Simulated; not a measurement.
# Formation energy of LuP (rocksalt structure)

The computed numbers are results of r²SCAN, scalar-relativistic (no spin polarisation) in a plane-wave PAW code at 500 eV, Γ-centred 10×10×10 mesh, 0.05 eV Gaussian smearing. The datasets are the program's generated set soft_2.

The cell was built from a prototype; rock salt is the usual structure of such lanthanide and actinide compounds.

The structure is cubic, space group Fm-3m (No. 225). The conventional cell has a = 5.520 Å, b = 5.520 Å, c = 5.520 Å, α = 90.00°, β = 90.00°, γ = 90.00°. Around Lu (site symmetry m-3m) lie 6 P at 2.76 Å. P (site symmetry m-3m) has 6 Lu at 2.76 Å as nearest neighbours. (Shells end 15 % past the nearest neighbour.)

The elements were computed in their standard states with the same datasets, cutoff and functional. Total energies depend on the potentials used, so only differences within one code and one set of settings carry meaning.

Energy of the relaxed cell (2 atoms, smearing extrapolated to zero): -15506.476 eV. Elements, in eV/atom: Lu -14743.697, P -759.165.

**Question.** What is the formation energy?

**Answer.** [-15506.476 − (1 × -14743.697 + 1 × -759.165)] / 2 = -1.81 eV/atom, or -174 kJ per mole of atoms.

The value is for 0 K, without zero-point energy. A negative value shows stability against the elements alone, not against other compounds or structures.

Bader charges against formal ones: Lu +1.81 (+3), P −1.81 (−3). The cations give up 60 % of the formal charge; Bader charges stay under formal ones because the anions' density reaches into the cations' basins, the more so the higher the formal charge and the softer the anion.

Formal charges Lu³⁺, P³⁻ balance and leave closed shells on every ion, yet the run finds no gap: the anions' valence bands overlap the cations' empty bands by 0.9 eV on the mesh. A better functional would shrink the overlap, but with one this large it would likely leave a semimetal or metal.

Spin–orbit coupling, which matters for such heavy elements, is left out.

Run time: the r2SCAN single point behind this (2 atoms in its input) took 13 s (wall time) on 2 threads of Arm Neoverse V2, with a peak memory of 0.47 GiB. Command: `dft run input.yaml --threads 2 --pin off --max-ram 2662MiB --backend cpu --events-out ev --progress --plain --runs-dir out`. The host was shared with other jobs. The program was a development build.
